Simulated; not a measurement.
input.yaml

```yaml
crystal:
  lattice:
    - [0.0, 3.1884381226, 3.1884381226]
    - [3.1884381226, 0.0, 3.1884381226]
    - [3.1884381226, 3.1884381226, 0.0]
  atoms:
    - { symbol: Ag, position: [0.125, 0.125, 0.125] }
    - { symbol: Ag, position: [0.875, 0.875, 0.875] }
hamiltonian:
  xc: rpbe
  pseudopotentials:
    kind: paw
    paw:
      Ag: "pseudopotentials/Ag.paw"
basis:
  ecutwfc: 420
  fft_grid_basis: typed
kpoints:
  mp_grid: { grid: [14, 14, 14], shift: [0, 0, 0] }
magnetization:
  spin_polarized: false
scf:
  occupations: { method: fermi_dirac, width: 0.1 }
```

and its output:

```
Engine: dft, aarch64-unknown-linux-gnu
Pseudopotentials: kind: paw
Pseudopotential: Ag, paw, valence charge 19, recommended cutoff 420 eV (normal) 
Functional definition: RPBE
  parameter kappa = 0.804
  parameter beta = 0.06672455060314922
  exchange = rpbe_x(kappa = kappa, mu = beta*pi^2/3)
  correlation = pbe_c(beta = beta)
Crystal: 2 atoms, lattice volume = 64.828 Å³
Basis set: ecut = 420 eV, 1243 PW (Γ)
Bands: 23, of which v1, the nominal top of the filled ones, is band 19 counted from 1 (18 counted from 0)
Symmetry: 48 space group operations
Space group: Fd-3m (ITA 227), of the structure as read, at distance tolerance 4.0e-5 Å
k-points: 104 of 2744
Non-local potential: Ag, projectors of the file, l = 0: 3, l = 1: 2, l = 2: 2, l = 3: 1
PAW form: soft (Blöchl's): semilocal exchange-correlation on the pseudo side does not see the compensation charge
PAW frozen core: Ag, regenerated for the run's functional, and the local potential with it (the file was generated under x = pbe(κ = 0.804, μ = 0.2195149727645171), c = pbe(β = 0.06672455060314922))
PAW one-centre angular grid: Ag, 590 points (default); XC on 64 Gauss nodes
Initial density: superposition of atomic densities (neutral atoms: chi_scale 0, normalization atom), corrected by the library's trained network
Initial wavefunctions: pseudopotential atomic-orbital guess
Functional: x = rpbe, c = pbe(β = 0.06672455060314922)
SCF iter   1: F=—  HF=-15195.788323 eV  |F-HF|=—  |Δ(HF+E_count)|=         —  Δρ=5.79e-3  dr2=2.53e-2  ethr=1.77e-3  ⟨swp⟩=5.4  Hψ=8986  notcnv=0
SCF iter   2: F=—  HF=-15195.783258 eV  |F-HF|=—  |Δ(HF+E_count)|=   5.06e-3  Δρ=1.71e-3  dr2=2.57e-3  ethr=6.65e-5  ⟨swp⟩=2.7  Hψ=4415  notcnv=0
SCF iter   3: F=—  HF=-15195.782698 eV  |F-HF|=—  |Δ(HF+E_count)|=   5.60e-4  Δρ=6.62e-4  dr2=1.70e-4  ethr=6.75e-6  ⟨swp⟩=2.0  Hψ=3490  notcnv=0
SCF iter   4: F=—  HF=-15195.782748 eV  |F-HF|=—  |Δ(HF+E_count)|=   4.92e-5  Δρ=1.20e-4  dr2=6.04e-6  ethr=4.46e-7  ⟨swp⟩=2.5  Hψ=4282  notcnv=0
SCF iter   5: F=—  HF=-15195.782754 eV  |F-HF|=—  |Δ(HF+E_count)|=   6.01e-6  Δρ=7.92e-6  dr2=5.10e-8  ethr=1.59e-8  ⟨swp⟩=2.0  Hψ=4304  notcnv=0
SCF iter   6: F=-15195.782754 eV  HF=-15195.782754 eV  |F-HF|=8.28e-10  |Δ(HF+E_count)|=   2.17e-7  Δρ=1.92e-6  dr2=2.88e-9  ethr=1.34e-10  ⟨swp⟩=1.0  Hψ=6805  notcnv=0
SCF 1 converged in 6 iterations: F = -15195.782754 eV  dr2 = 2.88e-9
SCF converged after 6 iterations
Free energy (F): -15195.782754 eV
Harris-Foulkes:  -15195.782754 eV  (|F-HF|=8.28e-10)
Internal energy: -15195.763819 eV  (E = F + TS)
E sigma→0 (E₀):  -15195.773287 eV
Entropy (-TS):   -0.018935 eV (-9.467 meV/atom)
Fermi energy:    7.034169 eV
--- Per-component energies (eV) ---
  E_band       = -831.635208
  E_kinetic    = 1055.275733
  E_local      = -6904.776164  (includes V_loc(G=0)·N_el)
  E_nonlocal   = 160.228106
  E_hartree    = 3075.504613
  E_xc         = -367.635261
  E_vxc        = -465.475533  (∫ρ·V_xc dr)
  E_paw        = -7822.955498  (= ΣΔE_a)
  E_vpaw       = -827.891364  (= ΣTr[D̂ρ^β])
  E_aug_tail   = 0.000642  (compensation charges beyond the density's cutoff)
  E_ewald      = -4391.184721
  E_core_change = -0.221269  (= ΣΔE_core)
  E_smearing   = -0.018935  (= −TS)
  E_closure    = 0.000000  (closes the sum)
  Σ components = -15195.782754   (vs F -15195.782754, Δ=0.00e0)
```

Cost: the run behind this (2 atoms in its input) took 2.5 s on 2 threads (processor not recorded). The program was a development build.
